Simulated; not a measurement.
**Nb started on a Zn site next to a Zn vacancy in zincblende ZnS, 63 atoms, charge 0**

All numbers come from an electronic-structure code (PAW, plane waves, no spin–orbit coupling) at the single k point (¼, ¼, ¼) without its symmetry partners. The atoms were relaxed with PBEsol in a fixed cell; other functionals are single points on those atoms unless said otherwise. The valence top and gap of the host come from its small cell on a dense mesh, with the band extrema sought between the mesh points, lined up by the mean potential, PBEsol gap 2.09 eV, r²SCAN gap 2.79 eV.

Cell: a = 10.713 Å, b = 10.713 Å, c = 10.713 Å, α = 90.00°, β = 90.00°, γ = 90.00°.

Nearest atoms after relaxation, from the placed atom (for vacancies from the middle of the vacant sites): S at 2.27 Å, S at 2.36 Å, S at 2.36 Å, S at 2.38 Å.

Chemical potentials μ are those of reference phases of the elements at zero temperature by the same functional (the usual solids, diamond for C, grey Sn, and the molecules H2, N2, O2, F2, Cl2, Br2 and S8).

| functional | E(defect) − E(host) − Σ nμ + q·E_VBM (eV) | monopole (eV) | alignment (eV) | formation energy at E_F = VBM (eV) | moment (μB) | wall time, shared host |
| --- | --- | --- | --- | --- | --- | --- |
| PBEsol | 3.28 | 0.00 | 0.00 | 3.28 | 1.0 | 9.8 s on NVIDIA GB200 (relaxation) |

Q: Estimate the formation energy and moment that r²SCAN gives on these atoms.

A: 3.23 eV at E_F = VBM, moment 1.0 μB.

r²SCAN one-electron levels near the gap (the ten most localised at most), from the host's valence top:

| level (eV) | spin | filling | atoms sharing it | element of the atom with most weight |
| --- | --- | --- | --- | --- |
| 0.72 | up | 1.00 | 3.1 | Nb |
| 1.39 | up | 0.00 | 3.0 | Nb |
| 1.80 | down | 0.00 | 2.9 | Nb |
| 2.24 | down | 0.00 | 2.8 | Nb |
| 2.36 | up | 0.00 | 3.9 | Nb |
| 2.48 | up | 0.00 | 4.0 | Nb |
| 2.63 | up | 0.00 | 3.6 | Nb |
| 2.63 | down | 0.00 | 3.9 | Nb |
| 2.64 | down | 0.00 | 3.9 | Nb |
| 2.81 | down | 0.00 | 3.9 | Nb |

All elements are taken at their own reference at once; growth conditions shift these energies, within the limits that competing phases set.

One k point and a cell of this size can leave errors of several tenths of an eV in such numbers.
